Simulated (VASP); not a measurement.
# Li₂: screened Coulomb integrals of an active space by constrained RPA, by functional

Li₂, molecule in box, 2 atoms in the cell.

| Functional | Screened Coulomb integral, mean over all pairs of target states (eV) | Bare Coulomb integral, mean over all pairs (eV) | Screened exchange between different states, mean (eV) | Bare exchange between different states, mean (eV) | Time (s) |
|---|---|---|---|---|---|
| PBE | 4.69 | 5.58 | 0.70 | 0.82 | 62 |
| LDA | 4.65 | 5.55 | 0.68 | 0.80 | 40 |
| r2SCAN | 4.67 | 5.51 | 0.67 | 0.76 | 242 |
| PBE0 | 4.89 | 5.48 | 0.66 | 0.76 | 97 |

## Input of the first row

INCAR.step1:
```
SYSTEM = Li
ENCUT    = 350            ! plane-wave cutoff, eV
PREC     = Accurate       ! precision mode
ISMEAR   = -1             ! smearing method
SIGMA    = 0.02           ! smearing width, eV
LASPH    = .True.         ! aspherical terms in the spheres
EDIFF    = 1E-7           ! SCF threshold, eV
GGA      = PE             ! functional
ALGO     = Normal         ! electronic algorithm
NELM     = 150            ! most SCF steps
LWAVE    = .True.         ! write WAVECAR
LCHARG   = .False.        ! write CHGCAR
```

INCAR.step2, as INCAR.step1 but for:
```
- NELM = 150
+ NELM = 40
+ NELMIN = 12
+ NBANDS = 285
+ LOPTICS = .True.
```

INCAR.step3:
```
SYSTEM = Li
ENCUT    = 350            ! plane-wave cutoff, eV
PREC     = Accurate       ! precision mode
ISMEAR   = -1             ! smearing method
SIGMA    = 0.02           ! smearing width, eV
LASPH    = .True.         ! aspherical terms in the spheres
GGA      = PE             ! functional
ALGO     = CRPA           ! electronic algorithm
NBANDS   = 288            ! bands
ENCUTGW  = 80             ! cutoff of the response function
PRECFOCK = Fast         
LOCALIZED_BASIS= BLOCH        
LWAVE    = .False.        ! write WAVECAR
LCHARG   = .False.        ! write CHGCAR
NCRPA_BANDS= 1 2          
NTARGET_STATES= 1 2           
```

KPOINTS:
```
k-points
0
Gamma
  1 1 1
```

POSCAR:
```
Li
1.0
    9.0000000000      0.0000000000      0.0000000000
    0.0000000000      9.0000000000      0.0000000000
    0.0000000000      0.0000000000     11.6700000000
Li
2
Direct
    0.5000000000      0.5000000000      0.3854798600
    0.5000000000      0.5000000000      0.6145201400
```

Commands (each step's output is kept before the next begins):
```
cat potpaw_PBE.64/Li_GW/POTCAR > POTCAR
cp INCAR.step1 INCAR
mpirun -np 8 vasp_std > vasp.out
cp INCAR.step2 INCAR
mpirun -np 8 vasp_std > vasp.out
cp INCAR.step3 INCAR
mpirun -np 8 vasp_std > vasp.out
```

Changes of the last row against the first:
```
(all steps)
+ LHFCALC = True
+ AEXX = 0.25
```

VASP 6.6.1 took 62 s on 8 cores (Intel Xeon Platinum 8124M @ 3.00GHz (Skylake/Cascade Lake)), a shared host.
